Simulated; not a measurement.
## Energy ranking of ZnCd3Se2S2 structures

Computed with an electronic-structure code, DFT PBE, scalar-relativistic, plane waves, PAW. All cells share a 420 eV cutoff and Γ-centred k meshes spaced at most about 0.3 Å⁻¹ (2π included). No spin polarisation.

Formation energies are uncorrected and refer to the elements' standard structures at the same level.

Temperature and zero-point effects are left out. The comparison covers the computed candidates alone. Kohn–Sham gaps at this level usually fall short of measured ones. The reference forms of S and Se are held partly by dispersion forces, which this level lacks.

Invented guesses were relaxed alike, and ends that match in structure were merged. ΔE counts from the first row. Coordination counts S or Se atoms around Cd and Zn (for each partner element, those within 1.25 times its shortest distance or 1.15 times the sum of covalent radii, where it is the nearest in units of that sum or under 1.3). The ends were matched against large subsets of the Crystallography Open Database and the Materials Project, so a missing match doesn't prove that a structure is unreported.

```
#                         reached from  type and space group  atoms  Å³/atom  coordination  ΔE (meV/atom)  gap on mesh (eV)  in databases
1  a cell proposed by chemical analogy       Pmn2_1 (No. 31)     16     26.2    Zn 4, Cd 4              0              0.93      no match
2  a cell proposed by chemical analogy         Fmm2 (No. 42)      8     26.2    Zn 4, Cd 4              7              0.81      no match
3  a cell proposed by chemical analogy         Cmm2 (No. 35)      8     26.2    Zn 4, Cd 4             10              0.82      no match
4  a cell proposed by chemical analogy       P-4m2 (No. 115)      8     26.2    Zn 4, Cd 4             11              0.78      no match
5             In3CuAs2Se2 type (P-4m2)       P-4m2 (No. 115)      8     26.3    Zn 4, Cd 4             12              0.81      no match
6  a cell proposed by chemical analogy        P3m1 (No. 156)      8     26.3    Zn 4, Cd 4             30              0.58      no match
```

The lowest: Space group Pmn2_1 (No. 31), orthorhombic, a = 8.423 Å, b = 7.272 Å, c = 6.842 Å. Zn has 2 S at 2.36 Å and 2 Se at 2.49 Å; Cd on a site of symmetry 1 is surrounded by 2 S at 2.57 Å and 2 Se at 2.68 Å; Cd on a site of symmetry m has 2 S at 2.57–2.58 Å and 2 Se at 2.67 Å; around Se lie 1 Zn at 2.49 Å and 3 Cd at 2.67–2.68 Å; S on its first site has 1 Zn at 2.36 Å and 3 Cd at 2.57 Å; 1 more site not described. Its energy over the elements is −0.670 eV/atom. Whether it is stable depends on the other phases of the system, which aren't compared here. An observed structure of this formula, if there is one, may be missing.

```cif
data_structure
_symmetry_space_group_name_H-M 'P 1'
_symmetry_Int_Tables_number 1
_cell_length_a 8.4227
_cell_length_b 7.2721
_cell_length_c 6.8425
_cell_angle_alpha 90.000
_cell_angle_beta 90.000
_cell_angle_gamma 90.000
_cell_volume 419.11
loop_
_atom_site_label
_atom_site_type_symbol
_atom_site_fract_x
_atom_site_fract_y
_atom_site_fract_z
_atom_site_occupancy
Zn1 Zn 0.50000 0.15823 0.50843 1
Zn2 Zn 0.00000 0.84177 0.00843 1
Cd1 Cd 0.25117 0.67763 0.49158 1
Cd2 Cd 0.74883 0.67763 0.49158 1
Cd3 Cd 0.00000 0.15301 0.50590 1
Cd4 Cd 0.50000 0.84699 0.00590 1
Cd5 Cd 0.24883 0.32238 0.99159 1
Cd6 Cd 0.75117 0.32238 0.99159 1
Se1 Se 0.73753 0.32405 0.38301 1
Se2 Se 0.26247 0.32405 0.38301 1
Se3 Se 0.23753 0.67595 0.88301 1
Se4 Se 0.76247 0.67595 0.88301 1
S1 S 0.00000 0.83070 0.35362 1
S2 S 0.50000 0.85583 0.38285 1
S3 S 0.50000 0.16930 0.85362 1
S4 S 0.00000 0.14417 0.88285 1
```

The second: Space group Fmm2 (No. 42), orthorhombic, a = 8.377 Å, b = 8.433 Å, c = 11.860 Å. Zn has 2 S at 2.38 Å and 2 Se at 2.49 Å; Cd on a site of symmetry 2 has 2 S at 2.58 Å and 2 Se at 2.66 Å; Se has 1 Zn at 2.49 Å and 3 Cd at 2.66 Å; S is surrounded by 1 Zn at 2.38 Å and 3 Cd at 2.58–2.60 Å; 1 more site not described. Counting S or Se atoms around Cd and Zn, the first and the second both have Zn 4, Cd 4. Cells relaxed within their symmetry can be saddle points. Some candidate types were left out of the draw beforehand, so a known form may be missing.
